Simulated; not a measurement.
KH in the CsCl-type structure, relaxed with r2SCAN: it is cubic, Pm-3m (No. 221); a = 3.364 Å in the conventional setting, 19.04 Å³ an atom. Around K lie 8 H at 2.91 Å; around H lie 8 K at 2.91 Å. One-shot G0W0@PBE on a 4×4×4 mesh (contour deformation, no spin-orbit coupling), from a PBE gap of 2.245 eV over the mesh points (the G0W0 gap is indirect on the mesh); the number N of bands summed and the screening cutoff rise together. Values at 0 K without nuclear motion; spin polarisation is off, and the phase may be a hypothetical one.

```csv
N,cutoff (eV),1000/N,G0W0 gap (eV)
66,80,15.152,4.273
148,140,6.757,4.396
```

Lay a straight line in 1000/N through these rows.
The slope is -0.0147 eV per unit of 1000/N and the intercept 4.495 eV.

Predict the gap at N = 268 (210 eV).
4.495 + (-0.0147) × 3.731 = 4.440 eV; the run gives 4.435 eV, -0.005 eV from the line.

With that run's result added, what limit do the last two rows suggest?
Their slope is (4.435 − 4.396)/(3.731 − 6.757) = -0.0129, which meets 1/N = 0 at 4.48 eV, against 4.495 eV from the first line. The slope flattens, so the first line overshoots; the k mesh isn't extrapolated.

Cost: 3 timed runs behind this (inputs of 2 atoms) took 2.3 to 27 s of wall time each, on 2 threads of Arm Neoverse V1. Launch command: `dft run input.yaml --threads 2 --pin off --max-ram 3686MiB --backend cpu --events-out ev --progress --plain --runs-dir out`. The hosts were shared, so the times are rough. The program was a development build.
